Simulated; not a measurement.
**GdB2 (AlB2 type): zero-pressure volume and bulk modulus with r²SCAN + rVV10**

The task here is to estimate one member of a computed series from the others.

Computed with an electronic-structure code (DFT r²SCAN + rVV10 with U = 4 eV on Gd 4f, scalar-relativistic, plane waves, PAW, unless a step's input says otherwise).

2 further runs of the same task are left out: 2 set aside as unsound or not needed.

## The system as given

It takes space group P6/mmm (No. 191, hexagonal). The conventional cell has a = 3.306 Å, b = 3.306 Å, c = 3.957 Å, α = 90.00°, β = 90.00°, γ = 120.00°. Gd (site symmetry 6/mmm) has 12 B at 2.75 Å as nearest neighbours. B (site symmetry -6m2) is surrounded by 3 B at 1.91 Å and 6 Gd at 2.75 Å.

Coordinates:

```cif
data_structure
_symmetry_space_group_name_H-M 'P 1'
_symmetry_Int_Tables_number 1
_cell_length_a 3.3061
_cell_length_b 3.3061
_cell_length_c 3.9572
_cell_angle_alpha 90.000
_cell_angle_beta 90.000
_cell_angle_gamma 120.000
_cell_volume 37.46
loop_
_atom_site_label
_atom_site_type_symbol
_atom_site_fract_x
_atom_site_fract_y
_atom_site_fract_z
_atom_site_occupancy
Gd1 Gd 0.00000 0.00000 0.00000 1
B1 B 0.33333 0.66667 0.50000 1
B2 B 0.66667 0.33333 0.50000 1
```

An earlier run at PBE+U (U_eff = 6 eV on Gd 4f) left this cell at 12.486 Å³/atom and 0.14 GPa (8×8×6 mesh), metallic, moments in the atoms' spheres Gd 7.05 μB.

Set-up of the first run:

Contents of input.yaml:

```yaml
crystal:
  lattice:
    - [3.3061152013, 0.0, 0.0]
    - [-1.6530576006, 2.8631797522, 0.0]
    - [0.0, 0.0, 3.9571721614]
  atoms:
    - { symbol: Gd, position: [0.0, 0.0, 0.0], spin: 7.75 }
    - { symbol: B, position: [0.3333333333, 0.6666666667, 0.5] }
    - { symbol: B, position: [0.6666666667, 0.3333333333, 0.5] }
basis:
  ecutwfc: 500
  ecutrho_ratio: 4
kpoints:
  mp_grid: { grid: [8, 8, 6] }
hamiltonian:
  xc: r2scan
  dispersion: rvv10
  hubbard: { sites: [{ species: Gd, l: f, u_eff: 4.0 }] }
scf:
  occupations: { method: gaussian, width: 0.05 }
  lower_state_search: "off"
output:
  forces: true
  stress: true
  eigenvalues: true
  populations: true
magnetization:
  spin_polarized: true
relax:
  f_tol: 0.02
  max_steps: 40
  cell: { stress_tol: 0.2, fix: [volume] }
checkpoint:
  read: start.run
  write: ck
  compress: false
  write_wavefunctions: false
  write_every: 100000
```

start.run holds the state of a PBE+U run on this cell.

The run is started by

```console
$ dft run input.yaml --threads 4 --pin off --max-ram 6144MiB --backend cpu --events-out ev --progress --plain --runs-dir out
```

Among the steps run: At the given cell; Stepping to 12.421 Å³/atom; Volume × 0.98 of the new zero; Volume × 1.02 of the new zero; Volume × 0.96 of the new zero; Volume × 1.04 of the new zero.

One of the session's tables, all rows but one given; the rest of the session is left out.

It belongs to the step «Energy and pressure against volume». 

```
volume (Å³/atom)  energy (meV/atom)  pressure (GPa)
          11.924              10.35            7.01
          12.173               2.44            3.28
          12.421               0.00            0.01
          12.670                  ?               ?
          12.918               8.87           -5.47
```

Estimate the missing values for volume (Å³/atom) = 12.670.

Worked estimate for «energy (meV/atom)». A straight line through the neighbours (12.421, 0.00) and (12.918, 8.87) gives 0.00 + (8.87 − 0.00) × (12.670 − 12.421) / (12.918 − 12.421) = 4.44; a parabola fitted to 3 rows on both sides gives 2.15.

The run gave: energy (meV/atom): 2.30; pressure (GPa): -2.91. In «energy (meV/atom)» the line misses by +2.14 and the parabola by -0.15.

To keep in mind: Warnings in the runs' records: filled band counts differ across k points.

Timing: 7 of the runs behind this (inputs of 3 atoms) needed 5.6 to 17 s of wall time each (median 13 s), on 4 threads of Arm Neoverse V1. Among them: PBE+U fixed-volume relaxation, 5.6 s. The hosts were shared, so the times are rough. The program was a development build.
